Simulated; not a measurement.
LiBr: quadrupole couplings from first principles

```yaml
crystal:
  lattice:
    - [4.19198, 0.00000, 0.00000]
    - [-2.09599, 3.63036, 0.00000]
    - [0.00000, 0.00000, 6.74397]
  atoms:
    - { symbol: Li, position: [0.33333, 0.66667, 0.99825] }
    - { symbol: Li, position: [0.66667, 0.33333, 0.49825] }
    - { symbol: Br, position: [0.33333, 0.66667, 0.37775] }
    - { symbol: Br, position: [0.66667, 0.33333, 0.87775] }
```

Atoms are numbered in the order listed.

The structure comes from a relaxation in the same program, started in the wurtzite type, and has space group P6_3mc. Whether it is a known phase or the ground state wasn't checked.

All numbers are computed: DFT, PBE, all-electron PAW with datasets made for the crystal, scalar-relativistic; DFT, PBE, PAW with the program's default frozen-core files, scalar-relativistic.

For the crystal-made all-electron datasets (AE datasets): a Γ-centred 10×10×5 k mesh, Fermi–Dirac smearing of 0.05 eV, cutoff 160 eV (chosen by the program for this cell), no spin polarisation. PAW takes a cutoff of 420 eV at this cell. The runs share mesh, smearing and spin set-up.

Vzz is the principal value of largest size of the traceless field-gradient tensor, in 10²¹ V/m², and η = (Vxx − Vyy)/Vzz with |Vzz| ≥ |Vyy| ≥ |Vxx|.

(1) Give the field gradient at each independent site.

Results:

(1) 
```json
{"site": "Li1", "site symmetry": "3m.", "Vzz (η), AE datasets": "0.00 (η = 0.00)", "Vzz (η), PAW": "0.01 (η = 0.00)"}
{"site": "Br3", "site symmetry": "3m.", "Vzz (η), AE datasets": "-0.14 (η = 0.00)", "Vzz (η), PAW": "-0.14 (η = 0.00)"}
```

Time and hardware: of two timed runs behind this (inputs of 4 atoms), the shorter took 19 s of wall time and the longer 38 s, on one thread (processor not recorded). The program was a development build.
